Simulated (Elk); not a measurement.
**Turning relativity up and down in Cu (fcc type)**

```xyz
1
Lattice="0.0000 1.7587 1.7587 1.7587 0.0000 1.7587 1.7587 1.7587 0.0000" Properties=species:S:1:pos:R:3 pbc="T T T"
Cu    0.0000    0.0000    0.0000
```

The cell is held at a set volume and isn't relaxed, so it needn't be at zero pressure.

Computed with Elk 11.2.3 (with local patches); functional LDA, with spin–orbit coupling. Settings: a Γ-centred 19×19×19 k mesh, Fermi–Dirac smearing of 0.082 eV, R·Kmax = 7.5, lmax = 8, sphere radii Cu 2.17 bohr, no spin polarisation. Methods: all-electron APW+lo with Dirac cores.

Elk's basis wasn't converged run by run.

The speed of light is multiplied by the factor in the first column at a fixed cell: 100 is the non-relativistic limit, and factors under 1 make relativity stronger than in nature. Core levels are depths below the Fermi level (valence top where gapped); d and s states are counted within 12 eV under the Fermi level. The bcc partner has the same volume and radius and a 19×19×19 mesh; energies are extrapolated to zero smearing.

```
c/c0  N(EF), interpolated DOS (states/eV/atom)  Cu 3s (eV)  Cu 2p splitting (eV)  centre of filled d (eV)  filled s in the sphere (e)  E(fcc) − E(bcc) (meV/atom)  sphere electrons − Z, Cu
0.75                                      0.31       115.1                 37.10                    -3.01                        0.43                       -38.7                    -1.157
   1                                      0.30       112.0                 20.45                    -3.09                        0.41                       -37.2                    -1.149
 100                                      0.28       108.2                  0.00                        ?                           ?                       -35.2                    -1.138
```

Problem. Fill in "filled s in the sphere (e)" for the row "100".

Solution. 0.40.

Problem. Fill in "centre of filled d (eV)" for the row "100".

Solution. -3.21.

Problem. One more run gave N(EF), interpolated DOS (states/eV/atom) = 0.30, Cu 3s (eV) = 114.3, Cu 2p splitting (eV) = 32.42, centre of filled d (eV) = -3.03, filled s in the sphere (e) = 0.42, E(fcc) − E(bcc) (meV/atom) = -38.3, sphere electrons − Z, Cu = -1.155. By which factor was the speed of light scaled?

Solution. 0.8. The s level of the table deepens steadily as c falls, which places it among the rows.

Problem. How does the Cu 2p splitting scale with c?

Solution. From c/c0 = 0.75 to 1 it falls from 37.10 to 20.45 eV, a power of c^-2.07. First-order theory gives c^−2, which holds well here.

Time and hardware: 8 timed runs behind this took 93 s to 1.7 min of wall time each (median 95 s), on one thread of Arm Neoverse V1. Launch command: `OMP_NUM_THREADS=1 elk`. The hosts were shared, so the times are rough.
